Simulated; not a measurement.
Zincblende alloy of CdSe and ZnSe (2 of 32 Cd sites exchanged), 64 atoms

PAW, plane waves. PBEsol relaxation of volume and atoms (shape held) at the single k point (¼, ¼, ¼) without its symmetry partners; single points on the relaxed atoms at the Γ point alone, onto which points of the small cell's zone fold. Arrangement: quasirandom. No spin–orbit coupling unless named.

Relaxed structure:

```yaml
crystal:
  lattice:
    - [12.10582, 0.00000, 0.00000]
    - [0.00000, 12.10582, 0.00000]
    - [0.00000, 0.00000, 12.10582]
  atoms:
    - { symbol: Cd, position: [0.00325, 0.00277, 0.00083] }
    - { symbol: Cd, position: [0.00143, 0.00115, 0.49972] }
    - { symbol: Cd, position: [0.00531, 0.49844, 0.00225] }
    - { symbol: Cd, position: [0.00369, 0.50032, 0.49766] }
    - { symbol: Cd, position: [0.49761, 0.00391, 0.00050] }
    - { symbol: Cd, position: [0.50035, 0.00061, 0.50062] }
    - { symbol: Cd, position: [0.49482, 0.49757, 0.00363] }
    - { symbol: Cd, position: [0.49763, 0.50164, 0.49686] }
    - { symbol: Cd, position: [0.25068, 0.25351, 0.49715] }
    - { symbol: Cd, position: [0.25011, 0.74782, 0.00270] }
    - { symbol: Cd, position: [0.25154, 0.74739, 0.49677] }
    - { symbol: Cd, position: [0.75012, 0.25068, 0.00022] }
    - { symbol: Cd, position: [0.75084, 0.25103, 0.50034] }
    - { symbol: Cd, position: [0.75065, 0.75055, 0.00045] }
    - { symbol: Cd, position: [0.75055, 0.75069, 0.50011] }
    - { symbol: Cd, position: [0.25041, 0.00310, 0.24737] }
    - { symbol: Cd, position: [0.25141, 0.00391, 0.75305] }
    - { symbol: Cd, position: [0.25049, 0.49786, 0.75279] }
    - { symbol: Cd, position: [0.75081, 0.00076, 0.25039] }
    - { symbol: Cd, position: [0.75048, 0.00092, 0.75044] }
    - { symbol: Cd, position: [0.75017, 0.50027, 0.25012] }
    - { symbol: Cd, position: [0.75096, 0.50086, 0.75019] }
    - { symbol: Cd, position: [0.00558, 0.25270, 0.24804] }
    - { symbol: Cd, position: [0.00365, 0.25151, 0.75242] }
    - { symbol: Cd, position: [0.00354, 0.74810, 0.24954] }
    - { symbol: Cd, position: [0.00143, 0.75032, 0.75050] }
    - { symbol: Cd, position: [0.49514, 0.25411, 0.24716] }
    - { symbol: Cd, position: [0.49804, 0.25114, 0.75345] }
    - { symbol: Cd, position: [0.49758, 0.74721, 0.25078] }
    - { symbol: Cd, position: [0.50030, 0.75127, 0.75008] }
    - { symbol: Se, position: [0.13275, 0.13281, 0.11777] }
    - { symbol: Se, position: [0.12666, 0.12703, 0.62376] }
    - { symbol: Se, position: [0.13281, 0.61759, 0.13195] }
    - { symbol: Se, position: [0.12674, 0.62396, 0.62584] }
    - { symbol: Se, position: [0.62405, 0.12689, 0.12598] }
    - { symbol: Se, position: [0.62385, 0.12639, 0.62629] }
    - { symbol: Se, position: [0.62387, 0.62374, 0.12407] }
    - { symbol: Se, position: [0.62373, 0.62450, 0.62352] }
    - { symbol: Se, position: [0.35993, 0.37427, 0.12393] }
    - { symbol: Se, position: [0.37537, 0.37539, 0.62462] }
    - { symbol: Se, position: [0.37530, 0.87494, 0.12487] }
    - { symbol: Se, position: [0.37309, 0.87519, 0.62460] }
    - { symbol: Se, position: [0.87565, 0.37532, 0.12493] }
    - { symbol: Se, position: [0.87796, 0.37562, 0.62489] }
    - { symbol: Se, position: [0.87776, 0.87535, 0.12506] }
    - { symbol: Se, position: [0.87582, 0.87550, 0.62493] }
    - { symbol: Se, position: [0.37524, 0.12535, 0.37436] }
    - { symbol: Se, position: [0.36762, 0.13450, 0.88384] }
    - { symbol: Se, position: [0.36618, 0.61519, 0.36471] }
    - { symbol: Se, position: [0.37538, 0.62512, 0.87501] }
    - { symbol: Se, position: [0.87772, 0.12748, 0.37314] }
    - { symbol: Se, position: [0.87589, 0.12582, 0.87511] }
    - { symbol: Se, position: [0.87551, 0.62506, 0.37463] }
    - { symbol: Se, position: [0.87791, 0.62371, 0.87683] }
    - { symbol: Se, position: [0.13275, 0.38244, 0.36723] }
    - { symbol: Se, position: [0.13293, 0.36841, 0.88255] }
    - { symbol: Se, position: [0.12642, 0.87624, 0.37336] }
    - { symbol: Se, position: [0.12671, 0.87459, 0.87630] }
    - { symbol: Se, position: [0.62362, 0.37440, 0.37364] }
    - { symbol: Se, position: [0.62418, 0.37669, 0.87644] }
    - { symbol: Se, position: [0.62370, 0.87394, 0.37391] }
    - { symbol: Se, position: [0.62397, 0.87683, 0.87602] }
    - { symbol: Zn, position: [0.24988, 0.25232, 0.00206] }
    - { symbol: Zn, position: [0.24978, 0.49638, 0.24602] }
```

What are the mean bond lengths by pair (pairs within 1.2 times the sum of covalent radii, less contacts 15 % beyond the pair's median; cation–cation pairs of compounds aside; long ionic contacts are cut short by that bound)?

Cd–Se 2.632 ± 0.008 Å (standard deviation, 120 bonds); Se–Zn 2.469 ± 0.007 Å (standard deviation, 8 bonds).

What gap lies between the top filled and the lowest empty level in the single points?

HSE06 1.60 eV (49 s on NVIDIA GB200).
